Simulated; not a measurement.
Tubes are rolled from the relaxed MgO monolayer (P-6m2, bond 1.91 Å, gap on the mesh 3.38 eV), with Mg inside where it is buckled; atoms and period are relaxed, and energies count from the flat sheet.

Level of theory: DFT PBE, scalar-relativistic, plane waves, PAW.

Cutoff 420 eV, Gaussian smearing of 0.05 eV, energies at zero smearing, symmetry of each start kept, no spin polarisation.

| start | atoms | k mesh | excess energy (meV/atom) | period (Å) | mean diameter (Å) | gap on the mesh (eV) | highest filled level or Fermi level under vacuum (eV) |
| --- | --- | --- | --- | --- | --- | --- | --- |
| (4,4) | 16 | 1×1×14 | 40.8 | 3.338 | 7.28 | 3.11 | 5.57 |
| (4,0) | 16 | 1×1×8 | 132.8 | 5.450 | 4.54 | 3.01 | 5.46 |

Time and hardware: 3 timed runs behind this (PBE cell relaxation) took 2.8 to 43 s of wall time each, on 4 threads of Intel Xeon 6975P-C (Granite Rapids) or Intel Xeon Platinum 8259CL (Skylake/Cascade Lake). Shared hosts; development build.
